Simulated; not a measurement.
All numbers below come from an electronic-structure code, DFT PBE, scalar-relativistic, plane waves, PAW. Settings: cutoff 420 eV, Γ-centred meshes spaced at most about 0.3 Å⁻¹, and about 0.25 Å⁻¹ or finer for metals (2π included), Gaussian smearing. No spin polarisation.

All energies are static (0 K, no zero-point motion).

Question: Which of these relaxed structures of BaHf2O4 is the lowest in energy?
A.

```xyz
7
Lattice="2.1623 -6.5724 0.0000 2.1623 6.5724 0.0000 0.0000 0.0000 3.9758" Properties=species:S:1:pos:R:3 pbc="T T T"
Ba    0.0000    0.0000    0.0000
Hf    2.1623    2.2052    1.9879
Hf    2.1623   -2.2052    1.9879
O     2.1623    4.3459    1.9879
O     2.1623    1.7440    0.0000
O     2.1623   -4.3459    1.9879
O     2.1623   -1.7440    0.0000
```

B.

```xyz
7
Lattice="5.4884 0.0000 0.0000 0.0000 3.2927 0.0000 -1.7887 0.0000 6.3191" Properties=species:S:1:pos:R:3 pbc="T T T"
Ba   -0.8943    1.6464    3.1596
Hf    0.0000    0.0000    0.0000
Hf    2.7442    1.6464    0.0000
O     2.7980    1.6464    5.2171
O     0.0827    0.0000    5.1469
O     3.6170    0.0000    1.1723
O     0.9017    1.6464    1.1020
```

Answer: A. The other, B, lies 124 meV/atom higher. Forms: A Cmmm; B P2/m. Counting O atoms around Ba and Hf (those within 1.25 times the shortest such distance or 1.15 times the sum of covalent radii, 1.27 where that leaves under three): A has Ba 8, Hf 5; B has Ba 6, Hf 6. Both come from invented guesses.

Spin–orbit coupling, which can matter for Hf, is left out. Cells relaxed within their symmetry can be saddle points. Some candidate types were left out of the draw beforehand, so a known form may be missing.
